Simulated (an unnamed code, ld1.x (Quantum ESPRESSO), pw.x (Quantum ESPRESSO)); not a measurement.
**From atom to crystal: RRKJ potential for S (Z = 16)**

S, norm-conserving RRKJ (Kleinman–Bylander form), made with ld1.x (Quantum ESPRESSO) 7.5 (PBEsol, scalar-relativistic). Core [Ne], reference 3s2 3p4. Waves: 3s (bound): rc 1.40 bohr; 3p (bound): rc 1.60 bohr; 3d channel at 0.35 Ry: rc 1.65 bohr. Local part: all-electron potential smoothed inside 1.25 bohr (lloc = -1). Core correction: none. rho0 = 0.005.

Crystal test: fcc S in pw.x 7.5, no spin, 14³ k-points, Fermi–Dirac smearing 0.01 Ry, cutoffs 100/400 Ry. The lattice is a test structure that the element need not adopt, and mesh and smearing are coarse.

pw.x input:

```
&control
  calculation='scf', prefix='x', pseudo_dir='./', outdir='./tmp', tstress=.true., disk_io='none'
/
&system
  ibrav=0, nat=1, ntyp=1, ecutwfc=100, ecutrho=400, nbnd=10,
  occupations='smearing', smearing='fd', degauss=0.01
/
&electrons
  conv_thr=1e-09, mixing_beta=0.4, electron_maxstep=70
/
ATOMIC_SPECIES
S 1.0 S.UPF
CELL_PARAMETERS angstrom
  0.00000000 1.95699874 1.95699874
  1.95699874 0.00000000 1.95699874
  1.95699874 1.95699874 0.00000000
ATOMIC_POSITIONS crystal
S 0.0000 0.0000 0.0000
K_POINTS automatic
14 14 14 0 0 0
```

```bash
pw.x < S.scf.in > S.scf.out
```

Task: How does the run end?

Result: It converges; the pressure is -0.64 GPa against -0.29 GPa from all-electron LAPW.  The log shows:

```
Message from routine setup:
     using ibrav=0 with symmetry is DISCOURAGED, use correct ibrav instead
     lattice parameter (alat)  =       5.2300  a.u.
     unit-cell volume          =     101.1575 (a.u.)^3
     number of electrons       =         6.00
     number of Kohn-Sham states=           10
     kinetic-energy cutoff     =     100.0000  Ry
     charge density cutoff     =     400.0000  Ry
     scf convergence threshold =      1.0E-09
     Exchange-correlation= PBESOL
     number of k points=   104  Fermi-Dirac smearing, width (Ry)=  0.0100
     iteration #  1     ecut=   100.00 Ry     beta= 0.40
     total energy              =     -20.35166402 Ry
     estimated scf accuracy    <       0.00107137 Ry
     iteration #  2     ecut=   100.00 Ry     beta= 0.40
     total energy              =     -20.35161499 Ry
     estimated scf accuracy    <       0.00023949 Ry
     iteration #  3     ecut=   100.00 Ry     beta= 0.40
     total energy              =     -20.35164206 Ry
     estimated scf accuracy    <       0.00000286 Ry
     iteration #  4     ecut=   100.00 Ry     beta= 0.40
     total energy              =     -20.35164243 Ry
     estimated scf accuracy    <          4.0E-09 Ry
     iteration #  5     ecut=   100.00 Ry     beta= 0.40
     the Fermi energy is     9.9344 ev
!    total energy              =     -20.35164243 Ry
     estimated scf accuracy    <          9.6E-10 Ry
     smearing contrib. (-TS)   =      -0.00353253 Ry
     The total energy is F=E-TS. E is the sum of the following terms:
     one-electron contribution =       5.54163623 Ry
     hartree contribution      =       0.84762185 Ry
     xc contribution           =      -4.42172692 Ry
     ewald contribution        =     -22.31564106 Ry
     convergence has been achieved in   5 iterations
          total   stress  (Ry/bohr**3)                   (kbar)     P=       -6.40
     Message from routine punch:
     Nothing written, as per user request (disk_io='none')
```

One of the runs behind this took 2.3 s (wall time) on one thread of Arm Neoverse V2. The host was shared, so the time is rough.
